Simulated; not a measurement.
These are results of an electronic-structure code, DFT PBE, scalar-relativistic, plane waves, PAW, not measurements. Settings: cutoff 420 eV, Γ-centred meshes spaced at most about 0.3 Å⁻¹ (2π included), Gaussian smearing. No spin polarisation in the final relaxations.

These are static total energies at zero pressure. All come from trial cells, and lower structures may exist.

Question: These unrelaxed guesses for Al3BP4 are each relaxed within their symmetry. Order them by the energy at which they end, lowest first.
1.

```
Al B P
1.0
     5.12625    0.00000    0.00000
     0.00000    5.12625    0.00000
     0.00000    0.00000    5.12625
Al B P
3 1 4
Direct
  0.00000 0.00000 0.50000
  0.00000 0.50000 0.00000
  0.50000 0.00000 0.00000
  0.50000 0.50000 0.50000
  0.25000 0.25000 0.25000
  0.25000 0.75000 0.75000
  0.75000 0.25000 0.75000
  0.75000 0.75000 0.25000
```

2.

```
Al B P
1.0
    -2.56313    2.56313    5.12625
     2.56313   -2.56313    5.12625
     2.56313    2.56313   -5.12625
Al B P
3 1 4
Cartesian
  0.0000 2.5631 2.5631
  0.0000 0.0000 5.1263
  2.5631 0.0000 2.5631
  0.0000 0.0000 0.0000
  1.2816 1.2816 -1.2816
  -1.2816 1.2816 6.4078
  1.2816 1.2816 3.8447
  1.2816 -1.2816 6.4078
```

3.

```
Al B P
1.0
     3.62481    0.00000    0.00000
     0.00000    3.62481    0.00000
     0.00000    0.00000   10.25251
Al B P
3 1 4
Direct
  0.00000 0.00000 0.00000
  0.50000 0.50000 0.25000
  0.50000 0.50000 0.75000
  0.00000 0.00000 0.50000
  0.50000 0.00000 0.12500
  0.00000 0.50000 0.37500
  0.50000 0.00000 0.62500
  0.00000 0.50000 0.87500
```

4.

```
Al B P
1.0
     3.62481    0.00000    0.00000
     0.00000    7.24962    0.00000
     0.00000    0.00000    5.12625
Al B P
3 1 4
Direct
  0.00000 0.75000 0.00000
  0.00000 0.25000 0.00000
  0.50000 0.00000 0.50000
  0.50000 0.50000 0.50000
  0.50000 0.75000 0.75000
  0.00000 0.50000 0.25000
  0.50000 0.25000 0.75000
  0.00000 0.00000 0.25000
```

Answer: 2 (ends in I-42m, 0 meV/atom), 4 (ends in Pmm2, 33 meV/atom), 1 (ends in P-43m, 47 meV/atom), 3 (ends in P-4m2, 70 meV/atom).

With atoms moved at random, I-42m came back. Other cells relaxed within their symmetry can be saddle points. Some structure types and database cells were kept out of the candidates from the start, so a known form may be missing.

Time and hardware: 4 of the runs behind this (PBE cell relaxation; inputs of 8 atoms) needed 30 to 87 s of wall time each, on one thread of Intel Xeon at 2.7 GHz. Launch command: `dft run input.yaml --threads 1 --pin off --max-ram 2560MiB --backend cpu --events-out ev --progress --plain --runs-dir out`. The hosts were shared, and the program was a development build.
